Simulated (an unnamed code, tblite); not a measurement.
# Cu$_{2}$Se with GFN1-xTB from a Python script

These are simulated results from tblite 0.8.0, not measurements. The cell was built from a prototype and was relaxed with r2SCAN in plane waves (unnamed code). Not every such cell is a known phase. All runs are without spin polarisation.

It is cubic, Fm-3m (No. 225); a = 5.775 Å in the conventional setting, 16.05 Å³ an atom. Around Se lie 8 Cu at 2.50 Å; around Cu lie 4 Se at 2.50 Å.

tblite solves periodic systems at the zone centre alone, so the script builds a cluster of 2×2×2 conventional cells (96 atoms), which folds in a coarse mesh of k points.

Input script:

```python
import json
from ase import Atoms
from ase.build import make_supercell
from ase.units import Bohr, GPa, Hartree
from tblite.interface import Calculator

atoms = Atoms(['Se', 'Cu', 'Cu'],
              cell=[[-0.0, 2.887485, 2.887485], [2.887485, -0.0, 2.887485], [2.887485, 2.887485, -0.0]],
              scaled_positions=[[0.0, -0.0, -0.0], [0.25, 0.25, 0.25], [0.75, 0.75, 0.75]],
              pbc=True)
cluster = make_supercell(atoms, [[-2, 2, 2], [2, -2, 2], [2, 2, -2]])
calc = Calculator('GFN1-xTB', cluster.numbers, cluster.positions / Bohr, lattice=cluster.cell[:] / Bohr, periodic=cluster.pbc)
calc.set('temperature', 0.02 / Hartree)
calc.set('max-iter', 150)
res = calc.singlepoint()
levels = res.get('orbital-energies') * Hartree
nv = round(res.get('orbital-occupations').sum() / 2)
cells = len(cluster) // len(atoms)
out = {'energy_per_cell': res.get('energy') * Hartree / cells, 'homo': levels[nv - 1], 'lumo': levels[nv],
       'stress': (-res.get('virial') * Hartree / cluster.get_volume() / GPa).tolist(), 'charges': res.get('charges')[:len(atoms)].tolist(), 'electrons': 2 * nv / cells}
json.dump(out, open('results.json', 'w'))
for key, value in out.items():
    print(key, value)
```

Command: `python run.py`.

Output:

```
------------------------------------------------------------
  cycle        total energy    energy error   density error
------------------------------------------------------------
      1     -399.8915947438  -3.9899289E+02   9.3350498E-01
      2     -400.8717228251  -9.8012808E-01   5.7620737E-01
      3     -400.2068703393   6.6485249E-01   2.0293162E-01
      4     -401.1716660942  -9.6479575E-01   1.1567124E-02
      5     -401.1754293667  -3.7632725E-03   8.6498001E-04
      6     -401.1754378986  -8.5319259E-06   5.1123657E-04
      7     -401.1754451728  -7.2741817E-06   7.1191448E-05
      8     -401.1754457446  -5.7177266E-07   3.0648597E-06
------------------------------------------------------------

energy_per_cell -341.1418724266691
homo -5.369142956695248
lumo -5.369142956695245
stress [[7.645686553584044, 5.59202189546907e-07, 5.592022089973182e-07], [5.592021894593116e-07, 7.645686553584024, 5.592022261719099e-07], [5.592022089455671e-07, 5.592022263e-07, 7.645686553584171]]
charges [-0.016053913280729873, 0.008021546667937307, 0.008031933700484273]
electrons 28.0
```

The cycle table is in hartree for the whole cluster, and the lines after it are in eV (the energy for one cell). The printed stress is in GPa and positive in compression, and the pressure is its mean diagonal.

GFN1-xTB gives no gap at the points read. On the same cell, plane-wave PBE (unnamed code, 8×8×8 k points and the special points) gives no gap at the points read and r2SCAN no gap at the points read; on shared hosts these took about 2.9 and 8.1 core-seconds on the 3-atom cell.

The same script was run on cells scaled at fixed shape and fractional coordinates:

```csv
volume (Å³/atom),energy (meV/atom),"pressure (GPa, positive in compression)",gap (eV)
14.12,193.4,26.56,0.00
15.09,68.6,15.60,0.00
16.05,0.0,7.65,0.00
17.01,-27.3,1.74,0.00
17.98,-23.8,-2.69,0.00
```

A Birch-Murnaghan fit puts the minimum at 17.36 Å³/atom, 8.2 % above the given cell, with a bulk modulus of 82.2 GPa at fixed shape.

xTB was fitted mostly to molecules, and a small cluster samples few k points, so gaps, pressures and kinks along a curve can be far from a solid's.

Spin-orbit coupling is left out.
